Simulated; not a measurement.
# Equilibrium volume of BaS by functional

```
Ba S
1.0
     0.00000    3.51614    3.51614
     3.51614    0.00000    3.51614
     3.51614    3.51614    0.00000
Ba S
1 1
Direct
  0.00000 0.00000 0.00000
  0.25000 0.25000 0.25000
```

The cell was built from the zincblende type and relaxed in the same program, and has space group F-43m; it needn't be a known or the stable phase.

Spin–orbit coupling is left out, though it moves levels of the heavy atoms by tenths of an eV or more.

All-electron LAPW, scalar-relativistic.

Settings: a Γ-centred 9×9×9 k mesh, Fermi–Dirac smearing of 0.08 eV, basis error target 0.25 meV/atom, no spin polarisation.

With PBE, a Birch–Murnaghan fit over five volumes gives V0 = 43.53 Å³/atom, B0 = 27.6 GPa and B0′ = 4.03. At the listed cell (43.47 Å³/atom) the functionals give these pressures:

```tsv
functional	P (GPa)
PBE	0.04
LDA	-2.00
PBEsol	-1.13
r²SCAN	0.07
```

Taking the stiffness at this cell, B = B0 + B0′P = 27.8 GPa, to hold for all functionals, estimate each one's zero-pressure volume for this shape.

Murnaghan's form from the cell, V0 = V (1 − B0′P/B)^(−1/B0′), gives LDA 40.80, PBEsol 41.87, r²SCAN 43.58 Å³/atom, against 43.53 for PBE; in length, LDA -2.1 %, PBEsol -1.3 %, r²SCAN 0.0 % from PBE. Each functional's own stiffness differs, by 20 to 30 % at times, and the shifts of volume are uncertain by as much.

A second PBEsol run at V/V(cell) = 0.96 gives 0.00 GPa. Use both PBEsol points to improve its estimate.

The mean modulus over that step is −ΔP/Δln V = 28 GPa. A Murnaghan curve with the same B0′ through both points has B0 = 30 GPa and V0 = 41.73 Å³/atom, which replaces the first estimate of 41.87.

Time and hardware: 9 timed runs behind this (inputs of 2 atoms) needed 4.9 to 17 s of wall time each (median 6.7 s), on one thread of AMD EPYC 9R45 (Zen 5), where recorded. Launch command: `dft run input.yaml --threads 1 --pin off --max-ram 2048MiB --backend cpu --events-out ev --progress --plain --runs-dir out`. Some hosts were shared with other jobs. The program was a development build.
